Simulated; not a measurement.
Stability checks on a candidate for Fe3Si

It was reached by relaxing an invented guess, and it needn't be the stable form of this composition.

Theory: DFT PBE, scalar-relativistic, plane waves, PAW. Settings of the last relaxation (4-atom cell): 420 eV, 12×12×16 k points, Gaussian smearing of 0.10 eV, collinear spin.

```
Fe Si
1.0
     3.92055    0.00000    0.00000
     0.00000    3.92055    0.00000
     0.00000    0.00000    2.82341
Fe Si
3 1
Direct
  0.50000 0.00000 0.50000
  0.00000 0.50000 0.50000
  0.00000 0.00000 0.00000
  0.50000 0.50000 0.00000
```

The zero of energy is the elements' standard structures at the same level; no fitted shifts are applied.

Question: These tests were run: energy against the elements; phonons at Γ. What do they show?

Answer:

| test | result |
| --- | --- |
| energy against the elements | −0.27 eV/atom |
| phonons at Γ | lowest optical mode 163 cm⁻¹ |

It fails none of these tests. Other phases of the system weren't compared here, so this isn't yet thermodynamic stability. Phonons away from Γ weren't computed.

Another magnetic order may lie lower. The run for the phonons used a 12×12×16 k mesh and Gaussian smearing of 0.20 eV. The cell carries site moments Fe 0.9 (×2), 2.4 μB.

Wall time of the runs, where recorded: PBE single point (4 atoms), 38 s; PBE cell relaxation (2 runs, 4 atoms), 56 to 69 s each; PBE phonon run, 4.5 min. They ran on 4 threads of Intel Xeon Platinum 8488C (Sapphire Rapids). The times give a sense of scale, and aren't a controlled comparison. The hosts were shared, so the times are rough. The program was a development build.
